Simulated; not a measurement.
The calculation used an electronic-structure code, DFT PBE, scalar-relativistic, plane waves, PAW. All cells share a 420 eV cutoff and Γ-centred k meshes spaced at most about 0.3 Å⁻¹ (about 0.25 or finer for metals, 2π included). No spin polarisation.

Temperature and zero-point effects are left out.

Problem. Order these relaxed structures of HfCl₄F by energy, lowest first, with the energy over the lowest of them.
1.

Space group P4/mmm (No. 123). a = 4.245 Å, b = 4.245 Å, c = 7.551 Å, α = 90.00°, β = 90.00°, γ = 90.00°
```
atom  site  symmetry       x       y       z
  Hf    1d     4/mmm  0.5000  0.5000  0.5000
  Cl    2g       4mm  0.0000  0.0000  0.6802
  Cl    2h       4mm  0.5000  0.5000  0.1966
   F    1a     4/mmm  0.0000  0.0000  0.0000
```

2.

Space group P4/mmm (No. 123). a = 4.318 Å, b = 4.318 Å, c = 7.192 Å, α = 90.00°, β = 90.00°, γ = 90.00°
```json
{"atom": "Hf", "site": "1a", "symmetry": "4/mmm", "x": "0.0000", "y": "0.0000", "z": "0.0000"}
{"atom": "Cl", "site": "4i", "symmetry": "2mm.", "x": "0.5000", "y": "0.0000", "z": "0.7904"}
{"atom": "F", "site": "1d", "symmetry": "4/mmm", "x": "0.5000", "y": "0.5000", "z": "0.5000"}
```

Solution. 2 (0 meV/atom), 1 (541 meV/atom). Counting Cl or F atoms around Hf (for each partner element, those within 1.25 times its shortest distance or 1.15 times the sum of covalent radii, where it is the nearest in units of that sum or under 1.3): cell 2 has Hf 8; cell 1 has Hf 2. Both come from invented guesses.

No dispersion correction is applied, so the spacing and binding between layers, chains or molecules are poorly described (P4/mmm at 22.4 Å³/atom), and this can change margins and order among such cells. Spin–orbit coupling, which can matter for Hf, is left out. In P4/mmm at 22.4 Å³/atom, P4/mmm at 22.7 Å³/atom an odd number of electrons in the primitive cell allows no gap without spin; a larger cell or a magnetic state could open one. A magnetic state wasn't ruled out in cells without spin, among them P4/mmm at 22.4 Å³/atom, P4/mmm at 22.7 Å³/atom. Cells relaxed within their symmetry can be saddle points. Some types were kept out of the candidates beforehand, so the set may lack a known form.
